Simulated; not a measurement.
All numbers below come from DFT PBE, scalar-relativistic, plane waves, PAW. Several structures of SiSe4 were relaxed, and the powder pattern of one of them was computed from 10° to 70° in 2θ (λ = 1.5406 Å; lines under 1 % are left out).

Cu Kα1 powder pattern (kinematic, no thermal factors).
2θ (°) (relative intensity): 19.84 (18), 28.20 (100), 34.73 (70), 40.31 (91), 49.92 (16), 54.24 (33), 58.33 (9), 62.24 (49), 66.03 (9), 69.70 (7)

Problem. Which structure gives it?
A.

```cif
data_structure
_symmetry_space_group_name_H-M 'Cmmm'
_symmetry_Int_Tables_number 65
_cell_length_a 7.4807
_cell_length_b 8.6318
_cell_length_c 3.3828
_cell_angle_alpha 90.000
_cell_angle_beta 90.000
_cell_angle_gamma 90.000
_cell_volume 218.43
loop_
_atom_site_label
_atom_site_type_symbol
_atom_site_symmetry_multiplicity
_atom_site_Wyckoff_symbol
_atom_site_fract_x
_atom_site_fract_y
_atom_site_fract_z
_atom_site_occupancy
Si1 Si 2 a 0.00000 0.00000 0.00000 1
Se1 Se 4 h 0.76461 0.00000 0.50000 1
Se2 Se 4 i 0.50000 0.77808 0.00000 1
```

B.

```cif
data_structure
_symmetry_space_group_name_H-M 'I-43m'
_symmetry_Int_Tables_number 217
_cell_length_a 6.3229
_cell_length_b 6.3229
_cell_length_c 6.3229
_cell_angle_alpha 90.000
_cell_angle_beta 90.000
_cell_angle_gamma 90.000
_cell_volume 252.78
loop_
_atom_site_label
_atom_site_type_symbol
_atom_site_symmetry_multiplicity
_atom_site_Wyckoff_symbol
_atom_site_fract_x
_atom_site_fract_y
_atom_site_fract_z
_atom_site_occupancy
Si1 Si 2 a 0.00000 0.00000 0.00000 1
Se1 Se 8 c 0.21156 0.21156 0.21156 1
```

C.

```cif
data_structure
_symmetry_space_group_name_H-M 'Pm-3m'
_symmetry_Int_Tables_number 221
_cell_length_a 4.8231
_cell_length_b 4.8231
_cell_length_c 4.8231
_cell_angle_alpha 90.000
_cell_angle_beta 90.000
_cell_angle_gamma 90.000
_cell_volume 112.20
loop_
_atom_site_label
_atom_site_type_symbol
_atom_site_symmetry_multiplicity
_atom_site_Wyckoff_symbol
_atom_site_fract_x
_atom_site_fract_y
_atom_site_fract_z
_atom_site_occupancy
Si1 Si 1 a 0.00000 0.00000 0.00000 1
Se1 Se 3 d 0.50000 0.00000 0.00000 1
Se2 Se 1 b 0.50000 0.50000 0.50000 1
```

D.

```cif
data_structure
_symmetry_space_group_name_H-M 'P4/mmm'
_symmetry_Int_Tables_number 123
_cell_length_a 6.7780
_cell_length_b 6.7780
_cell_length_c 2.6608
_cell_angle_alpha 90.000
_cell_angle_beta 90.000
_cell_angle_gamma 90.000
_cell_volume 122.24
loop_
_atom_site_label
_atom_site_type_symbol
_atom_site_symmetry_multiplicity
_atom_site_Wyckoff_symbol
_atom_site_fract_x
_atom_site_fract_y
_atom_site_fract_z
_atom_site_occupancy
Si1 Si 1 a 0.00000 0.00000 0.00000 1
Se1 Se 4 o 0.80971 0.50000 0.50000 1
```

Solution. B. Its strongest line, at 2θ = 28.20°, has d = λ/(2 sin θ) = 3.161 Å and is the (2 0 0) reflection of the conventional I-43m cell with a = 6.323 Å. The others have their strongest lines at 35.8° (A); 32.1° (C); 29.4° (D).

The cells needn't be stable.
